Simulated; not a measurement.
Theory: DFT PBE, scalar-relativistic, plane waves, PAW. All cells share a 420 eV cutoff and Γ-centred k meshes spaced at most about 0.3 Å⁻¹ (2π included). No spin polarisation.

Energies over the elements count from the elements' standard structures at the same level (F₂ as a molecule), with no fitted energy shifts.

These are static total energies at zero pressure. Kohn–Sham gaps at this level usually fall short of measured ones.

The competitors are the elements and 1 reference phase of this chemical system (from databases or known types: LiF), relaxed at the same level; other known phases may be missing.

Question: Propose a crystal containing Li and F that lies within 0.1 eV/atom of the hull of database phases or under it, with a gap near 7.8 eV.

Answer: LiF, space group P6_422 (No. 181), at -2.888 eV/atom against the elements, with a gap of 7.81 eV on its mesh. Li has 4 F at 1.92 Å; F has 4 Li at 1.92 Å.

```cif
data_structure
_symmetry_space_group_name_H-M 'P 1'
_symmetry_Int_Tables_number 1
_cell_length_a 2.9656
_cell_length_b 2.9656
_cell_length_c 7.3527
_cell_angle_alpha 90.000
_cell_angle_beta 90.000
_cell_angle_gamma 120.000
_cell_volume 56.00
loop_
_atom_site_label
_atom_site_type_symbol
_atom_site_fract_x
_atom_site_fract_y
_atom_site_fract_z
_atom_site_occupancy
Li1 Li 0.00000 0.50000 0.33333 1
Li2 Li 0.50000 0.00000 0.00000 1
Li3 Li 0.50000 0.50000 0.66667 1
F1 F 0.50000 0.50000 0.16667 1
F2 F 0.00000 0.50000 0.83333 1
F3 F 0.50000 0.00000 0.50000 1
```

The lowest competing phase:

| phase | space group | source | share of atoms | ΔE_f (eV/atom) |
| --- | --- | --- | --- | --- |
| LiF | P6_3mc (No. 186) | Materials Project | 1.0000 | -2.953 |

The candidate lies 65 meV/atom above it (64 meV/atom from unrounded values). The candidate matches no cell in the subsets of the Crystallography Open Database and the Materials Project at hand. It is metastable at best. Shaken at random and relaxed again it fell by 57 meV/atom, so it probably isn't a firm minimum. The Crystallography Open Database lists this formula in another space group (No. 225). The answer needn't be unique; the calculation gave this one.
